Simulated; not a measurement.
Level of theory: DFT PBE, scalar-relativistic, plane waves, PAW. Settings: cutoff 420 eV, Γ-centred meshes spaced at most about 0.3 Å⁻¹, and about 0.25 Å⁻¹ or finer for metals (2π included), Gaussian smearing. Spin is collinear in cells that carry moments; the others ran without spin or lost their moments.

All energies are static (0 K, no zero-point motion).

Compare these two cells of TiInSe3, each relaxed at this level.

A. (parallel moments up to 1.9 μB, with smaller opposite ones on Se)

```yaml
crystal:
  lattice:
    - [5.21239, 0.00000, 0.00000]
    - [0.00000, 5.21239, 0.00000]
    - [0.00000, 0.00000, 5.21239]
  atoms:
    - { symbol: Ti, position: [0.50000, 0.50000, 0.50000] }
    - { symbol: In, position: [0.00000, 0.00000, 0.00000] }
    - { symbol: Se, position: [0.00000, 0.50000, 0.00000] }
    - { symbol: Se, position: [0.00000, 0.00000, 0.50000] }
    - { symbol: Se, position: [0.50000, 0.00000, 0.00000] }
```

B. (no moments)

```yaml
crystal:
  lattice:
    - [5.02403, 0.00000, 0.00000]
    - [0.00000, 5.02403, 0.00000]
    - [0.00000, 0.00000, 5.02403]
  atoms:
    - { symbol: Ti, position: [0.50000, 0.50000, 0.50000] }
    - { symbol: In, position: [0.00000, 0.00000, 0.00000] }
    - { symbol: Se, position: [0.00000, 0.50000, 0.50000] }
    - { symbol: Se, position: [0.50000, 0.50000, 0.00000] }
    - { symbol: Se, position: [0.50000, 0.00000, 0.50000] }
```

**Question.** Which placement of the atoms is lower in energy, and by how much?

**Answer.** B is lower, by 0.96 eV/atom. The two share one framework of sites and differ in which element sits where. A has the cubic perovskite type, space group Pm-3m (No. 221), 28.3 Å³/atom and no gap on its mesh; B has the cubic perovskite type, space group Pm-3m (No. 221), 25.4 Å³/atom and no gap. Counting Se atoms around In and Ti (those within 1.25 times the shortest such distance or 1.15 times the sum of covalent radii; the shortest distance is added where it is long for a bond), A has Ti 12 from 3.7 Å, In 6 and B has Ti 6, In 12 from 3.6 Å. Their magnetic states differ too. The denser one is the lower, and pressure would at first widen the difference. Both come from invented guesses.

In Pm-3m at 25.4 Å³/atom an odd number of electrons in the primitive cell allows no gap without spin; a larger cell or a magnetic state could open one. Another magnetic order may lie lower.
